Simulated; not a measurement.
The elements of this relaxed trial crystal are hidden behind letters.

```
lattice vectors (Å)
   3.6007    0.0000    0.0000
  -1.8004    3.1183    0.0000
   0.0000    0.0000   14.4779
fractional positions
X 0.6667 0.3333 0.1508
X 0.6667 0.3333 0.8492
Z 0.6667 0.3333 0.5000
Z 0.0000 0.0000 0.3023
Z 0.0000 0.0000 0.0000
Z 0.0000 0.0000 0.6977
```

The calculation used an electronic-structure code, DFT PBE, scalar-relativistic, plane waves, PAW. Cutoff 420 eV, Γ-centred 12×12×2 mesh (6-atom cell), Gaussian smearing of 0.10 eV, no spin polarisation.

```
Space group                                : P-6m2 (No. 187)
Conventional cell                          : a = 3.601 Å, c = 14.478 Å
Volume per atom                            : 27.09 Å³
Density                                    : 9.69 g/cm³
Energy over the elements                   : +0.13 eV/atom
Gap on the 12×12×2 mesh of the 6-atom cell : 0 eV (a metal)
```

Energies are uncorrected and count from the elements' standard states at the same level.

**Question.** X is a d-block element of period 4 and Z is a p-block element of period 6. Which elements are they?

**Answer.** X = Zn, Z = Tl, so the formula is Tl2Zn. Density times volume gives a mean mass of 9.69 × 27.09/1.6605 = 158.1 u per atom, and this set has 158.0 u. Around Zn lie 6 Tl at 3.01–3.02 Å and 6 Zn at 3.60 Å; around Tl on a site of symmetry -6m2 lie 12 Tl at 3.54–3.60 Å; Tl on a site of symmetry 3m has 3 Zn at 3.02 Å and 9 Tl at 3.54–3.60 Å; 1 more site not described. Other sets within the hints have nearly the same mass, so mass alone doesn't settle it; this one was computed.

Spin–orbit coupling, which can matter for Tl, is left out. Symmetry constrained the relaxation, so the result can be a saddle point. Another cell of the same search, in P-1, lies 58 meV/atom lower, so this cell isn't the stable form at this level.

Time and hardware: 3 of the runs behind this (PBE cell relaxation; inputs of 6 to 12 atoms) needed 19 s to 6.3 min of wall time each, on 1 to 4 threads of Intel Xeon 6975P-C (Granite Rapids). Launch command of the longest: `dft run input.yaml --threads 4 --pin off --max-ram 10240MiB --backend cpu --events-out ev --progress --plain --runs-dir out`. The hosts were shared, and the program was a development build.
